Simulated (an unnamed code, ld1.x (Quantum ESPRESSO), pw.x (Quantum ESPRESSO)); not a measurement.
# lithium (Li): does the RRKJ potential hold in the solid?

ld1.x (Quantum ESPRESSO) 7.5 input, shortened:

```
&input
   title='Li', zed=3., rel=1, dft='PBESOL', iswitch=3,
   config='[He] 2s1 2p0 3d-2'
 /
 &inputp
   pseudotype=2, tm=.false., lloc=0,
   nlcc=.true., new_core_ps=.true.
 /
3
2P  2  1   0.00   0.00  5.60  5.60  0.0
3D  3  2  -2.00   0.40  4.54  4.54  0.0
2S  1  0   1.00   0.00  2.66  2.66  0.0
 &test
   configts(1)='2s1 2p0'
 /
```

Crystal test: fcc Li in pw.x 7.5, no spin, 13³ k-points, Fermi–Dirac smearing 0.01 Ry, cutoffs 50/200 Ry. The reference is all-electron LAPW (unnamed code) with the same functional, mesh and smearing; V0 and B0 come from Birch–Murnaghan fits to the pressures at five volumes. Errors are pseudo minus all-electron; Δ is the rms difference of the E(V) curves that follow from these fits, minima aligned, over ±6 % about the mean V0. Mesh and smearing are coarse, so the numbers serve the comparison and aren't converged zero-temperature values; the lattice is a test structure that the element need not adopt.

| V (Å³/atom) | P all-electron (GPa) | P pseudo (GPa) |
| --- | --- | --- |
| 19.310 | 0.70 | -2.95 |
| 19.818 | 0.30 | -3.09 |
| 20.326 | -0.05 | -3.22 |
| 20.834 | -0.37 | -3.32 |
| 21.342 | -0.65 | -3.40 |

All-electron: a0 = 4.327 Å (V0 = 20.25 Å³/atom), B0 = 13.5 GPa.

Pseudopotential: mean pressure error (GPa): -3.18. The pressure does not cross zero within the volumes sampled, so no fit is given. The largest radius (5.60 bohr) exceeds half the bond length (2.89 bohr), so the spheres overlap, which is one possible source of error among others. This is a poor potential for the solid. The atomic tests give no hint of an error of this size, and its cause was not traced.

Task: At the middle volume, how do free energy and pressure move when the wave cutoff is lowered (ecutrho kept at four times it)?

Result:

| cutoff (Ry) | shift of F (meV/atom) | shift of P (GPa) |
| --- | --- | --- |
| 22 | +0.2 | +0.01 |
| 30 | +0.1 | +0.00 |
| 40 | +0.0 | +0.00 |

The run at the middle volume (84 k-points, 5 iterations) took about 5.6 s on one core of a shared host (Neoverse-V1, 32 threads, 247 GiB, load 12).
